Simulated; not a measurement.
**SbRu: one input, then a changed one**

The cell was built from the rocksalt type and relaxed in the same program; it needn't be a known or the stable phase. The listed cell was then made from it by scaling, straining or moving an atom.

First run: DFT, PBE, all-electron PAW with datasets made for the crystal, scalar-relativistic.

Command: `dft run input.yaml --threads 1 --pin off --max-ram 2048MiB --backend cpu --events-out ev --progress --plain --runs-dir out` The run took 21 s on 1 thread of Arm Neoverse V2, with other jobs on the host, peak memory 0.72 GiB.

```yaml
crystal:
  lattice:
    - [0.0, 2.7481311886, 2.6942462633]
    - [2.7481311886, 0.0, 2.6942462633]
    - [2.7481311886, 2.7481311886, 0.0]
  atoms:
    - { symbol: Ru, position: [0.0, 0.0, 0.0] }
    - { symbol: Sb, position: [0.5, 0.5, 0.5] }
kpoints:
  mp_grid: { grid: [12, 12, 12] }
scf:
  occupations: { method: fermi_dirac, width: 0.08 }
hamiltonian:
  xc: pbe
  pseudopotentials: { kind: all_electron, datasets: crystal }
output:
  forces: true
  stress: true
  eigenvalues: true
  efg: { contact_densities: true }
```

Result: converged; pressure -4.68 GPa; 10 SCF iterations.

Spin polarisation is left out, and whether a magnetic state lies lower isn't shown here.

No spin–orbit coupling, which matters for the heavy atoms here.

A second run of a changed input logged this at its end:

```
Error: YAML parse error: `scf.occupations.method` is required: fixed only where the cell keeps a band gap throughout the run, explicit beside scf.occupations.values (under evaluate: without them), else a smearing such as fermi_dirac (scf.occupations.width is optional; its entry in the input reference gives the default)
```

Question: What was wrong with the input?

Answer: No occupation method, by this change (others could give a like log):
```diff
@@ -10,5 +10,5 @@
   mp_grid: { grid: [12, 12, 12] }
 scf:
-  occupations: { method: fermi_dirac, width: 0.08 }
+  max_iter: 80
 hamiltonian:
   xc: pbe
```
